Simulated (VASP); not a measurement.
# Settings for CdTe: relaxation of the atoms

CdTe, slab, 6 atoms in the cell. PBE, relaxation of the atoms; PAW potentials Te, Cd (PBE set). VASP 6.6.1.

Wanted: energy within 1 meV/atom; two shortest distances of each atom within 0.01 Å.

POSCAR:
```
CdTe
1.0
    4.5325544674      0.0000000000      0.0000000000
   -2.2662772337      3.9253073128      0.0000000000
    0.0000000000      0.0000000000     23.3268342574
Te Cd
3 3
Selective dynamics
Direct
    0.0000000000      0.0000000000      0.3215180000  F F F
    0.3333330000      0.6666670000      0.4801690000  F F F
    0.6635880000      0.3435900000      0.6399020000  T T T
    0.3333330000      0.6666670000      0.3611810000  F F F
    0.6539720000      0.3304580000      0.5183990000  T T T
    0.0095040000      0.0007010000      0.6776130000  T T T
```

The series start from Force threshold EDIFFG (eV/Å): -0.02; Electronic threshold EDIFF (eV): 1e-6; Relaxation method: conjugate gradient, POTIM 0.5; Mixing and least electronic steps: default. Each series keeps the choices made before it, and each single choice may use up half of a tolerance.

## Force threshold EDIFFG (eV/Å)

| Force threshold EDIFFG (eV/Å) | Energy less reference (meV/atom) | Two shortest distances of each atom, largest deviation (Å) | Time (s) |
|---|---|---|---|
| -0.1 | 0.4 | 0.017 | 330 |
| -0.05 | 0.0 | 0.004 | 416 |
| -0.03 | 0.0 | 0.003 | 450 |
| -0.02 | 0.0 | 0.003 | 448 |
| -0.01 | 0.0 | 0.002 | 465 |
| -0.005 | 0.0 | 0.001 | 572 |
| -0.002 (reference) | 0.0 | 0.000 | 687 |

## Electronic threshold EDIFF (eV)

| Electronic threshold EDIFF (eV) | Energy less reference (meV/atom) | Two shortest distances of each atom, largest deviation (Å) | Time (s) |
|---|---|---|---|
| 0.001 | 0.2 | 0.007 | 258 |
| 0.0001 | 0.0 | 0.003 | 253 |
| 1e-5 | 0.1 | 0.006 | 297 |
| 1e-6 | 0.0 | 0.003 | 416 |
| 1e-7 (reference) | 0.0 | 0.000 | 548 |

## Relaxation method

| Relaxation method | Energy less reference (meV/atom) | Two shortest distances of each atom, largest deviation (Å) | Time (s) |
|---|---|---|---|
| conjugate gradient, POTIM 0.5 | 0.0 | 0.000 | 416 |
| conjugate gradient, POTIM 0.2 | 0.0 | 0.001 | 473 |
| conjugate gradient, POTIM 1.0 | 0.0 | 0.002 | 419 |
| quasi-Newton, POTIM 0.5 | 0.2 | 0.008 | 271 |
| quasi-Newton, POTIM 0.3, 10 steps kept | 0.0 | 0.005 | 307 |
| quasi-Newton, POTIM 0.5, at least 5 electronic steps | 0.2 | 0.008 | 277 |
| damped dynamics, POTIM 0.2, SMASS 0.4 | 0.7 | 0.010 | 438 |
| damped dynamics, POTIM 0.4, SMASS 0.8 | 0.6 | 0.010 | 434 |
| velocity quench, POTIM 0.1 | 0.6 | 0.010 | 370 |

## Mixing and least electronic steps

| Mixing and least electronic steps | Energy less reference (meV/atom) | Two shortest distances of each atom, largest deviation (Å) | Time (s) |
|---|---|---|---|
| default | 0.0 | 0.000 | 416 |
| MAXMIX 40 | 0.0 | 0.006 | 456 |
| NELMIN 4 | 0.0 | 0.000 | 416 |
| NELMIN 4, MAXMIX 40 | 0.0 | 0.006 | 432 |
| ALGO Fast | 0.1 | 0.003 | 404 |

## Question

The rows run from the loosest to the tightest (no order: relaxation method, mixing and least electronic steps). For each series: choose the loosest value from which every tighter one stays within half of the tolerance; where there is no order, keep the first row unless others stay within half of the tolerance and take at least 30 % less time, and then take the fastest.

## Answer

- Force threshold EDIFFG (eV/Å): -0.05
- Electronic threshold EDIFF (eV): 1e-6
- Relaxation method: conjugate gradient, POTIM 0.5
- Mixing and least electronic steps: default

## All choices together

| Input | Energy less reference (meV/atom) | Two shortest distances of each atom, largest deviation (Å) | Time (s) |
|---|---|---|---|
| program defaults (naive) | 0.7 | 0.010 | 166 |
| chosen settings | 0.0 | 0.004 | 416 |
| reference settings throughout | 0.0 | 0.000 | 797 |

The tolerance is met.

## The input

INCAR:
```
SYSTEM = CdTe
ALGO = Normal ; EDIFF = 1E-6
EDIFFG = -0.05 ; ENCUT = 350
IBRION = 2 ; ISIF = 2
ISMEAR = 1 ; KPAR = 8
LASPH = .TRUE. ; LCHARG = .FALSE.
LREAL = .FALSE. ; LWAVE = .FALSE.
NELM = 100 ; NSW = 150
POTIM = 0.5 ; PREC = Normal
SIGMA = 0.1
```

KPOINTS:
```
k-points
0
Gamma
  6 6 1
```

Commands:
```
cat potpaw_PBE.64/Te/POTCAR potpaw_PBE.64/Cd/POTCAR > POTCAR
mpirun -np 8 vasp_std > vasp.out
```

The naive input happens to agree within the tolerance here, in 166 s.

The chosen input took VASP 6.6.1 416 s on 8 cores (Intel Xeon Platinum 8375C @ 2.90GHz (Ice Lake)), a shared host.

## An input that fails: ionic step far too long

VASP's message: internal error in: us.F  at line: 1398 internal ERROR SETYLM_AUG: -8 7 280 40 -9 6 6 If you are not a developer, you should not encounter this problem. Please submit a bug report.

Changes against the starting input:
```
- NELM = 100
- IBRION = 2
- NSW = 150
- POTIM = 0.5
+ NELM = 60
+ IBRION = 3
+ NSW = 30
+ POTIM = 5.0
+ SMASS = 0.4
```
